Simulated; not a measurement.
**Li$_{2}$Yb$_{2}$F$_{7}$: input and output**

The input, for the program (plane waves, PAW):

```yaml
crystal:
  lattice:
    - [-0.0298, 4.904844, -0.028987]
    - [5.024419, -0.0298, -0.065851]
    - [2.565219, 2.467415, -5.498221]
  atoms:
    - { symbol: Li, position: [0.350881, 0.123849, 0.770523] }
    - { symbol: Li, position: [0.592181, 0.896917, 0.281534] }
    - { symbol: Yb, position: [0.898483, 0.623298, 0.761862] }
    - { symbol: Yb, position: [0.139887, 0.391486, 0.218919] }
    - { symbol: F, position: [0.871948, 0.662927, 0.092843] }
    - { symbol: F, position: [0.167782, 0.007043, 0.596379] }
    - { symbol: F, position: [0.550132, 0.252812, 0.090193] }
    - { symbol: F, position: [0.718913, 0.37685, 0.580186] }
    - { symbol: F, position: [0.130443, 0.318038, 0.942397] }
    - { symbol: F, position: [0.810463, 0.93609, 0.438812] }
    - { symbol: F, position: [0.46262, 0.782257, 0.885268] }
kpoints:
  mp_grid: { grid: [4, 4, 4], shift: [0.0, 0.0, 0.5] }
magnetization:
  spin_polarized: false
scf:
  occupations: { method: fermi_dirac }
  lower_state_search: "off"
  max_iter: 200
hamiltonian:
  pseudopotentials: { kind: paw }
  xc: r2scan
basis:
  ecutwfc: 500
  fft_grid_basis: typed
output:
  forces: true
  stress: true
  eigenvalues: true
  bader: true
  populations: true
  elf: true
  write_potential: true
  volumetric_format: npy
  dos:
    e_range: [-12, 8]
    de: 0.05
    projected: { site_lists: { F: [F], Li: [Li], Yb: [Yb] } }
checkpoint:
  read: saved_state
```

The saved state is an earlier solution for the same cell, perhaps on another mesh. 

Output (shortened):

```
Free energy (F): -33709.0067 eV
Harris-Foulkes:  -33709.0067 eV  (|F-HF|=7.74e-8)
Internal energy: -33708.6050 eV  (E = F + TS)
E sigma→0 (E₀):  -33708.8058 eV
Entropy (-TS):   -0.4017 eV (-36.519 meV/atom)
Fermi energy:    8.5564 eV
--- Per-component energies (eV) ---
  E_band       = -443.3317
  E_kinetic    = 2243.5397
  E_local      = -17995.7251  (includes V_loc(G=0)·N_el)
  E_nonlocal   = 1500.5658
  E_hartree    = 7642.6193
  E_xc         = -912.4659
  E_vxc        = -1323.1532  (∫ρ·V_xc dr)
  E_paw        = -16172.5212  (= ΣΔE_a)
  E_vpaw       = -244.5886  (= ΣTr[D̂ρ^β])
  E_aug_tail   = 0.0070  (compensation charges beyond the density's cutoff)
  E_vtau       = 90.7877  (kinetic-family band-sum trace: ∫τ·v_τ [+ j·A + Jᵃ·Aᵃ] dr)
  E_ewald      = -10016.1033
  E_core_change = 1.4787  (= ΣΔE_core)
  E_smearing   = -0.4017  (= −TS)
--- Forces (eV/Å), atoms counted from 1 ---
  atom   1  Li    -0.2277     0.3706     0.3177
  atom   2  Li    -0.0344     0.9632     0.2125
  atom   3  Yb    -1.7917    -3.5314    -0.4616
  atom   4  Yb     0.3910     0.3204    -3.6530
  atom   5  F      1.9406    -1.5884    -0.0827
  atom   6  F      2.8869     2.2043     1.8337
  atom   7  F     -1.2951     0.5134    -0.4460
  atom   8  F      0.3190     0.6972     0.0907
  atom   9  F     -2.2794    -0.4176     1.9073
  atom  10  F     -0.0435     0.0091     1.1572
  atom  11  F      0.1344     0.4591    -0.8758
--- Stress (GPa, compression-positive) ---
       12.4893       1.4523       1.9865
        1.4524      11.6573      -1.4989
        1.9864      -1.4989       9.7586
  P = ⅓ Tr σ = 11.3018 GPa (113.018 kbar)
--- Löwdin populations: 11 sites ---
  site symbol       q [e]
     0     Li      2.1549
     1     Li      2.1389
     2     Yb     23.0375
     3     Yb     23.0373
     4      F      7.4477
     5      F      7.4533
     6      F      7.4851
     7      F      7.5438
     8      F      7.4278
     9      F      7.5239
    10      F      7.4978
  spilling = 0.0024 (of n_electrons = 103.0000)
--- Bader charges: 11 sites ---
  site symbol  charge [e]  shift [e]
     0     Li      0.9092     0.0009
     1     Li      0.9200     0.0007
     2     Yb      2.0025     0.0026
     3     Yb      1.9826     0.0025
     4      F     -0.8179     0.0010
     5      F     -0.8260     0.0017
     6      F     -0.8327     0.0010
     7      F     -0.8592     0.0002
     8      F     -0.8050     0.0016
     9      F     -0.8445     0.0004
    10      F     -0.8291     0.0006
```

Absolute energies hang on the potentials; compare differences alone.

Origin: a cell with a point defect, so it need not be a known compound. Caveats: no spin polarisation, so a magnetic state may lie lower; the k mesh is coarse if the cell is a metal; atoms or cell far from equilibrium; f levels without a U or exact exchange are poorly placed.

Run time: the run behind this (11 atoms in its input) needed 3.1 min of wall time on 2 threads (processor not recorded). The program was a development build.
